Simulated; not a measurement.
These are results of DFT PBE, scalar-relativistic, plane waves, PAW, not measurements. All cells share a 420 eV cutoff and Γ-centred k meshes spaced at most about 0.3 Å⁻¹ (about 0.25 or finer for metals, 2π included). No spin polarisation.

All energies are static (0 K, no zero-point motion).

Two relaxed structures of Ti3Te3Mo2:

A.

Space group Pmmm (No. 47). a = 3.501 Å, b = 4.515 Å, c = 9.331 Å, α = 90.00°, β = 90.00°, γ = 90.00°
```tsv
atom	site	symmetry	x	y	z
Ti	1b	mmm	0.5000	0.0000	0.0000
Ti	1g	mmm	0.0000	0.5000	0.5000
Ti	1e	mmm	0.0000	0.5000	0.0000
Te	2t	mm2	0.5000	0.5000	0.2298
Te	1d	mmm	0.5000	0.0000	0.5000
Mo	2q	mm2	0.0000	0.0000	0.2392
```

B.

Space group Pmmm (No. 47). a = 4.594 Å, b = 4.700 Å, c = 6.819 Å, α = 90.00°, β = 90.00°, γ = 90.00°
```json
{"atom": "Ti", "site": "2t", "symmetry": "mm2", "x": "0.5000", "y": "0.5000", "z": "0.7335"}
{"atom": "Ti", "site": "1b", "symmetry": "mmm", "x": "0.5000", "y": "0.0000", "z": "0.0000"}
{"atom": "Te", "site": "1d", "symmetry": "mmm", "x": "0.5000", "y": "0.0000", "z": "0.5000"}
{"atom": "Te", "site": "1e", "symmetry": "mmm", "x": "0.0000", "y": "0.5000", "z": "0.0000"}
{"atom": "Te", "site": "1g", "symmetry": "mmm", "x": "0.0000", "y": "0.5000", "z": "0.5000"}
{"atom": "Mo", "site": "2q", "symmetry": "mm2", "x": "0.0000", "y": "0.0000", "z": "0.7601"}
```

Question: Which would you expect to be lower, and how large is the difference?

Answer: A is lower, by 60 meV/atom. A has space group Pmmm (No. 47), 18.4 Å³/atom and no gap on its mesh; B has space group Pmmm (No. 47), 18.4 Å³/atom and no gap. Counting Te atoms around Mo and Ti (those within 1.25 times the shortest such distance or 1.15 times the sum of covalent radii, 1.27 where that leaves under three; a slash parts the counts of unlike sites), A has Ti 4/8, Mo 6 and B has Ti 6, Mo 6. Both come from invented guesses. The lowest form computed isn't among them: it has space group P-62m (No. 189), 20.9 Å³/atom and lies 50 meV/atom below the best shown.

These runs have no spin–orbit coupling, which can matter for Te. Cells relaxed within their symmetry can be saddle points. Some structure types and database cells were kept out of the candidates from the start, so a known form may be missing.
